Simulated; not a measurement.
# Zn3HgTe4 (ordering on zincblende): the band gap by level of theory

All numbers come from an electronic-structure code. Values at 0 K without nuclear motion; spin polarisation is off, and the phase may be a hypothetical one.

Structure: Zn3HgTe4 as one 8-atom ordering (R3m) on the zincblende lattice, at its r2SCAN minimum. Space group R3m (No. 160), trigonal; a = 4.399 Å, c = 43.287 Å in the conventional setting, 30.22 Å³ an atom. Zn has 4 Te at 2.64–2.68 Å; Zn has 4 Te at 2.65–2.68 Å; Zn has 4 Te at 2.65–2.67 Å; Hg has 4 Te at 2.79–2.81 Å; Te has 4 Zn at 2.65–2.68 Å; Te has 3 Zn at 2.67 Å and 1 Hg at 2.81 Å; Te has 1 Zn at 2.64 Å and 3 Hg at 2.79 Å.

```
CELL_PARAMETERS angstrom
2.19928 1.26975 14.42903
-2.19928 1.26975 14.42903
0.00000 -2.53951 14.42903
ATOMIC_POSITIONS crystal
Zn 0.99715 0.99715 0.99715
Zn 0.24990 0.24990 0.24990
Zn 0.50235 0.50235 0.50235
Hg 0.75152 0.75152 0.75152
Te 0.31105 0.31105 0.31105
Te 0.56361 0.56361 0.56361
Te 0.81634 0.81634 0.81634
Te 0.05808 0.05808 0.05808
```

Relaxed lattice by functional, symmetry kept:
```
functional  k mesh  a (Å)   c (Å)  volume (Å³/atom)
       PBE   6×6×6  4.450  43.716             31.24
    r2SCAN   6×6×6  4.399  43.287             30.22
```

Band edges at fixed r2SCAN geometry:
```csv
level,k mesh,gap (eV),kind,edges,least direct gap (eV),rough cost
PBE,6×6×6,0.35,direct,Γ,0.35,5 core-minutes
r2SCAN,6×6×6,0.79,direct,Γ,0.79,4 core-minutes
HSE06,4×4×4,1.23,direct,Γ,1.23,60 core-minutes
```
PBE: smearing of 0.02 eV; the others have fixed occupations.
Wave cutoffs: 420 eV, 500 eV (r2SCAN).
Costs come from shared machines and give only the order; PBE's includes the band path. The runs had 4 threads of Arm Neoverse N1 (shared host).

HSE06 gives a direct gap of 1.23 eV at Γ.

r2SCAN covers 51 % of the step from PBE to HSE06, while HSE06 needs about 13 times r2SCAN's cost (on a coarser mesh). Among these functionals the gap stays direct.

Spin-orbit coupling is left out; in compounds of Pb, Bi, Tl or Hg it can lower a gap by up to about 1 eV, split its edges or invert the bands.
